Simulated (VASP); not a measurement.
Set up this calculation in VASP 6.6.1, as the native input.

* Task: core levels
* Functional: BLYP
* Dispersion: D3(BJ)
* Potentials or basis: VASP PAW PBE potentials, release 54 (Si, S)
* Cutoff: 500 eV
* k mesh: 7 × 7 × 6
* Occupations: gaussian, width 0.1 eV
* Spin: no spin polarisation
* Further INCAR settings: ALGO = Normal; EDIFF = 1e-06

The structure of SiS2 lies in POSCAR:

```
SiS2
1.0
    4.4351326900      0.0000000000      0.0000000000
   -2.2175663400      3.8409375800      0.0000000000
    0.0000000000      0.0000000000      4.9154657200
Si S
1 2
Direct
    0.0041600000      0.0048340000      0.1733890000
    0.6647230000      0.3314120000      0.5771970000
    0.6668460000      0.3357530000      0.0544900000
```

The cell was built by a generator and needn't be a form met in nature.

The cell isn't the ideal one: atoms moved at random, drawn with an rms of 0.02 Å.

The input as run:

INCAR

```
  AGGAC = 1.0
  AGGAX = 1.0
  ALDAC = 0.0
  ALDAX = 1.0
  ALGO = Normal
  EDIFF = 1E-6
  ENCUT = 500
  GGA = B5
  ICORELEVEL = 1
  ISIF = 2
  ISMEAR = 0
  IVDW = 12
  LASPH = True
  LCHARG = False
  LREAL = False
  LWAVE = False
  NELM = 100
  PREC = Accurate
  SIGMA = 0.1
  VDW_A1 = 0.4298
  VDW_A2 = 4.2359
  VDW_S6 = 1.0
  VDW_S8 = 2.6996
```

KPOINTS

```
k-points
0
Gamma
  7 7 6
```

Potentials or basis: VASP PAW PBE potentials, release 54 (Si, S).

Command:

```sh
$ cat potpaw_PBE.54/Si/POTCAR potpaw_PBE.54/S/POTCAR > POTCAR
$ mpirun -np 1 vasp_std > vasp.out
```

It gave:

The pressure is -5.2 GPa, the largest force is 0.909 eV/Å and the band gap on the k mesh is none (metal or under the smearing width). The dispersion energy per atom is -0.503 eV.

Caveat: the PAW data sets were made with another functional, which shifts forces and pressure a little; pairwise dispersion overbinds metals, which lowers pressure and volume.

It took 66 s on 1 thread of AMD EPYC 9R45 (Zen 5), on a shared host, peak memory 0.24 GiB.
